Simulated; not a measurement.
Method: DFT PBE, scalar-relativistic, plane waves, PAW. The screen uses 420 eV, coarse Γ-centred meshes (up to 0.6 Å⁻¹ on the start cell), Gaussian smearing of 0.2 eV, tolerances of 0.08 eV/Å and 0.8 GPa and 16 steps at most, with the symmetry of each start kept. No spin polarisation. Energies are free energies per atom, good to about 0.1 eV/atom between metallic cells, end volumes are rough, and groups of ends are read at 0.1 Å.

Two trial cells of AlAs4, not yet relaxed:

A.

```cif
data_structure
_symmetry_space_group_name_H-M 'Im-3m'
_symmetry_Int_Tables_number 229
_cell_length_a 6.3080
_cell_length_b 6.3080
_cell_length_c 6.3080
_cell_angle_alpha 90.000
_cell_angle_beta 90.000
_cell_angle_gamma 90.000
_cell_volume 251.00
loop_
_atom_site_label
_atom_site_type_symbol
_atom_site_symmetry_multiplicity
_atom_site_Wyckoff_symbol
_atom_site_fract_x
_atom_site_fract_y
_atom_site_fract_z
_atom_site_occupancy
Al1 Al 2 a 0.00000 0.00000 0.00000 1
As1 As 8 c 0.25000 0.25000 0.25000 1
```

B.

```cif
data_structure
_symmetry_space_group_name_H-M 'P2_1/c'
_symmetry_Int_Tables_number 14
_cell_length_a 5.3000
_cell_length_b 5.2500
_cell_length_c 7.7000
_cell_angle_alpha 90.000
_cell_angle_beta 99.500
_cell_angle_gamma 90.000
_cell_volume 211.31
loop_
_atom_site_label
_atom_site_type_symbol
_atom_site_symmetry_multiplicity
_atom_site_Wyckoff_symbol
_atom_site_fract_x
_atom_site_fract_y
_atom_site_fract_z
_atom_site_occupancy
Al1 Al 2 a 0.00000 0.50000 0.50000 1
As1 As 4 e 0.75000 0.28000 0.78000 1
As2 As 4 e 0.42000 0.38000 0.60000 1
```

Task: Does the order of the two change on relaxation?

Result: As given, A is lower by 0.53 eV/atom. Relaxed, B is lower by 0.31 eV/atom, so the order turns round. A goes from Im-3m at 25.1 Å³/atom to Im-3m at 21.6 Å³/atom and gains 0.09 eV/atom. B goes from P2_1/c at 21.1 Å³/atom to P2_1/c at 21.9 Å³/atom and gains 0.92 eV/atom. The closest pair in A goes from Al–As at 2.73 Å to Al–As at 2.60 Å. The closest pair in B goes from As–As at 2.11 Å to As–As at 2.49 Å. At the end: counting As atoms around Al (those within 1.25 times the shortest such distance or 1.15 times the sum of covalent radii, 1.27 where that leaves under three), A has Al 8 and B has Al 6. B holds As–As nets (shortest 2.49 Å); in A the shortest As–As distance is 3.00 Å.

Of two of the runs behind this (PBE cell relaxation; inputs of 5 to 10 atoms), the shorter took 7.7 s of wall time and the longer 2.4 min, on one thread of Arm Neoverse V2. Launch command: `dft run input.yaml --threads 1 --pin off --max-ram 2560MiB --backend cpu --events-out ev --progress --plain --runs-dir out`. The hosts were shared with other jobs. The program was a development build.
